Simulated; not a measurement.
# Structure optimisation: tantalum, A15

These are results of DFT, BLYP, plane waves (420 eV) with PAW, scalar-relativistic, not measurements. The PAW files were generated under PBE, with cores re-solved for the functional.

k-point mesh 5×5×5, Fermi-Dirac smearing 0.1 eV, no spin polarisation. Cell and atoms relax.

Starting structure:

```yaml
crystal:
  lattice:
    - [5.2476303976, 0.0, 0.0]
    - [0.0, 5.2476303976, 0.0]
    - [0.0, 0.0, 5.2476303976]
  atoms:
    - { symbol: Ta, position: [0.0, 0.0, 0.0] }
    - { symbol: Ta, position: [0.5, 0.5, 0.5] }
    - { symbol: Ta, position: [0.25, 0.0, 0.5] }
    - { symbol: Ta, position: [0.75, 0.0, 0.5] }
    - { symbol: Ta, position: [0.5, 0.25, 0.0] }
    - { symbol: Ta, position: [0.5, 0.75, 0.0] }
    - { symbol: Ta, position: [0.0, 0.5, 0.25] }
    - { symbol: Ta, position: [0.0, 0.5, 0.75] }
hamiltonian:
  xc: blyp
  pseudopotentials:
    kind: paw
    paw:
      Ta: "pseudopotentials/Ta.paw"
basis:
  ecutwfc: 420
  fft_grid_basis: typed
kpoints:
  mp_grid: { grid: [5, 5, 5], shift: [0, 0, 0] }
magnetization:
  spin_polarized: false
scf:
  occupations: { method: fermi_dirac, width: 0.1 }
relax:
  max_steps: 60
  f_tol: 0.01
  cell: {}
```

Task: The pressure at the start is 13.4 GPa. By how much does the volume change?

Result: From 18.06 to 19.28 Å³ per atom, 6.7 %. The final cell has a = 5.362 Å.

Task: How much energy does the relaxation gain?

Result: 48.2 meV per atom.

Path of the relaxation (the plane waves are chosen anew near the end, which can shift the energy a little):

```csv
step,E − E(final) (meV/atom),V (Å³/atom),P (GPa),max force (eV/Å)
0,48.16,18.063,13.38,0.000
1,0.76,19.382,-0.98,0.000
2,0.41,19.276,0.01,0.000
3,0.00,19.276,0.03,0.000
```

The BLYP relaxation behind this (8 atoms in its input) took 7.8 s of wall time on 4 threads of Arm Neoverse V1, with a peak memory of 0.54 GiB. Launch command: `dft run input.yaml --threads 4 --pin off --max-ram 8192MiB --backend cpu --events-out ev --progress --plain --runs-dir out`. The host was shared with other jobs. The program was a development build.
